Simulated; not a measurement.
The calculation used an electronic-structure code, DFT PBE, scalar-relativistic, plane waves, PAW. Settings: cutoff 420 eV, Γ-centred meshes spaced at most about 0.3 Å⁻¹, and about 0.25 Å⁻¹ or finer for metals (2π included), Gaussian smearing. No spin polarisation in the final relaxations.

Temperature and zero-point effects are left out. All come from trial cells, and lower structures may exist.

Problem. Order these relaxed structures of Zr2PbO by energy, lowest first, with the energy over the lowest of them.
A.

```cif
data_structure
_symmetry_space_group_name_H-M 'P-3m1'
_symmetry_Int_Tables_number 164
_cell_length_a 3.3266
_cell_length_b 3.3266
_cell_length_c 7.6892
_cell_angle_alpha 90.000
_cell_angle_beta 90.000
_cell_angle_gamma 120.000
_cell_volume 73.69
loop_
_atom_site_label
_atom_site_type_symbol
_atom_site_symmetry_multiplicity
_atom_site_Wyckoff_symbol
_atom_site_fract_x
_atom_site_fract_y
_atom_site_fract_z
_atom_site_occupancy
Zr1 Zr 2 d 0.33333 0.66667 0.16884 1
Pb1 Pb 1 b 0.00000 0.00000 0.50000 1
O1 O 1 a 0.00000 0.00000 0.00000 1
```

B.

```cif
data_structure
_symmetry_space_group_name_H-M 'P4/nmm:1'
_symmetry_Int_Tables_number 129
_cell_length_a 4.3028
_cell_length_b 4.3028
_cell_length_c 8.3441
_cell_angle_alpha 90.000
_cell_angle_beta 90.000
_cell_angle_gamma 90.000
_cell_volume 154.48
loop_
_atom_site_label
_atom_site_type_symbol
_atom_site_symmetry_multiplicity
_atom_site_Wyckoff_symbol
_atom_site_fract_x
_atom_site_fract_y
_atom_site_fract_z
_atom_site_occupancy
Zr1 Zr 2 a 0.00000 0.00000 0.00000 1
Zr2 Zr 2 c 0.00000 0.50000 0.66652 1
Pb1 Pb 2 c 0.00000 0.50000 0.30861 1
O1 O 2 c 0.00000 0.50000 0.93698 1
```

C.

```cif
data_structure
_symmetry_space_group_name_H-M 'R-3m:H'
_symmetry_Int_Tables_number 166
_cell_length_a 4.5732
_cell_length_b 4.5732
_cell_length_c 19.3642
_cell_angle_alpha 90.000
_cell_angle_beta 90.000
_cell_angle_gamma 120.000
_cell_volume 350.73
loop_
_atom_site_label
_atom_site_type_symbol
_atom_site_symmetry_multiplicity
_atom_site_Wyckoff_symbol
_atom_site_fract_x
_atom_site_fract_y
_atom_site_fract_z
_atom_site_occupancy
Zr1 Zr 6 c 0.66667 0.33333 0.73287 1
Pb1 Pb 3 a 0.00000 0.00000 0.00000 1
O1 O 3 b 0.66667 0.33333 0.83333 1
```

D.

```cif
data_structure
_symmetry_space_group_name_H-M 'P4/mmm'
_symmetry_Int_Tables_number 123
_cell_length_a 3.0787
_cell_length_b 3.0787
_cell_length_c 7.4488
_cell_angle_alpha 90.000
_cell_angle_beta 90.000
_cell_angle_gamma 90.000
_cell_volume 70.60
loop_
_atom_site_label
_atom_site_type_symbol
_atom_site_symmetry_multiplicity
_atom_site_Wyckoff_symbol
_atom_site_fract_x
_atom_site_fract_y
_atom_site_fract_z
_atom_site_occupancy
Zr1 Zr 2 g 0.00000 0.00000 0.80711 1
Pb1 Pb 1 d 0.50000 0.50000 0.50000 1
O1 O 1 c 0.50000 0.50000 0.00000 1
```

Solution. B (0 meV/atom), A (106 meV/atom), C (441 meV/atom), D (529 meV/atom). Forms: B P4/nmm; A P-3m1; C R-3m; D P4/mmm. Counting Pb or Zr atoms around O (for each partner element, those within 1.25 times its shortest distance or 1.15 times the sum of covalent radii, where it is the nearest in units of that sum or under 1.3): B has O 5; A has O 6; C has O 2; D has O 8.

Spin–orbit coupling, which can matter for Pb, is left out. Cells relaxed within their symmetry can be saddle points. Some structure types and database cells were kept out of the candidates from the start, so a known form may be missing.

Cost: 4 of the runs behind this (PBE cell relaxation; inputs of 4 to 8 atoms) took 4.1 to 17 min of wall time each, on one thread of AMD EPYC (Zen 3). Launch command: `dft run input.yaml --threads 1 --pin off --max-ram 2560MiB --backend cpu --events-out ev --progress --plain --runs-dir out`. The hosts were shared with other jobs. The program was a development build.
